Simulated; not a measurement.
Computed with an electronic-structure code, DFT PBE, scalar-relativistic, plane waves, PAW. Settings of the last relaxation (6-atom cell): 420 eV, 6×6×6 k points, Gaussian smearing of 0.02 eV, no spin polarisation.

The zero of energy is the elements' standard structures at the same level (N₂ as a molecule); no fitted shifts are applied.

Task: Find a candidate monoclinic wide-gap insulator with formula AlB2N3, with a gap near 3.2 eV, a formation energy near −1.00 eV/atom and a density near 2.1 g/cm³, in a cell of 6 atoms.

Result: AlB2N3, space group C2 (No. 5). Al has 3 N at 1.79 Å; B has 3 N at 1.47 Å; N on a site of symmetry 2 has 2 B at 1.47 Å and 1 Al at 1.79 Å; N on a site of symmetry 1 is surrounded by 2 B at 1.47 Å and 1 Al at 1.79 Å.

```cif
data_structure
_symmetry_space_group_name_H-M 'C2'
_symmetry_Int_Tables_number 5
_cell_length_a 8.1533
_cell_length_b 4.6951
_cell_length_c 4.0884
_cell_angle_alpha 90.000
_cell_angle_beta 113.043
_cell_angle_gamma 90.000
_cell_volume 144.02
loop_
_atom_site_label
_atom_site_type_symbol
_atom_site_symmetry_multiplicity
_atom_site_Wyckoff_symbol
_atom_site_fract_x
_atom_site_fract_y
_atom_site_fract_z
_atom_site_occupancy
Al1 Al 2 a 0.00000 0.33278 0.00000 1
B1 B 4 c 0.66621 0.33323 0.99898 1
N1 N 2 a 0.00000 0.71491 0.00000 1
N2 N 4 c 0.68933 0.64288 0.99193 1
```

- Volume per atom: 12.0 Å³
- Density: 2.1 g/cm³
- Energy over the elements: −1.001 eV/atom
- Gap on the 6×6×6 mesh of the 6-atom cell: 3.22 eV

The structure comes from a generated guess, relaxed at this level; another structure or a mixture of phases may lie lower. Other answers may fit too; this one was computed.

No dispersion correction is applied, so the spacing and binding between layers, chains or molecules are poorly described. Kohn–Sham gaps at this level usually fall short of measured ones. A structure relaxed within its symmetry needn't be a true minimum. Another cell of AlB2N3 relaxed alike, in P-1, lies 56 meV/atom lower, so this cell isn't the stable form at this level.

Wall-clock times, where recorded: PBE single point (6 atoms), 4.4 s; PBE cell relaxation (3 runs, 6 to 12 atoms), 63 s to 4.9 min each. They ran on one thread of Arm Neoverse V1. Launch command: `dft run input.yaml --threads 1 --pin off --max-ram 2560MiB --backend cpu --events-out ev --progress --plain --runs-dir out`. Each time covers all that its run computed. The hosts were shared with other jobs. The program was a development build.
